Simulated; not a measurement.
System: ZnO (zinc blende type), 2 atoms in the cell.

```
Zn O
1.0
     0.00000    2.31000    2.31000
     2.31000    0.00000    2.31000
     2.31000    2.31000    0.00000
Zn O
1 1
Direct
  0.00000 0.00000 0.00000
  0.25000 0.25000 0.25000
```

These are results of HSE06, plane waves, PAW datasets (generated soft set 1), not measurements.

Settings: cutoff 420 eV; exchange singularity: regularized; Fermi–Dirac smearing of 0.02 eV; no spin polarisation.

Problem. How do gap, pressure and energy move with the Γ-centred k-mesh?

Solution. 
| mesh | gap on the mesh (eV) | pressure (GPa) | E − E(densest) (meV/atom) |
| --- | --- | --- | --- |
| 2³ | 2.424 | -1.57 | 322.9 |
| 3³ | 2.369 | -4.01 | 39.5 |
| 4³ | 2.326 | -4.33 | 6.9 |
| 6³ | 2.304 | -4.38 | 0.4 |
| 8³ | 2.301 | -4.38 | 0.0 |

This cubic structure is a model: it isn't the usual form of the substance at ambient conditions, and such phases are metastable or hypothetical.
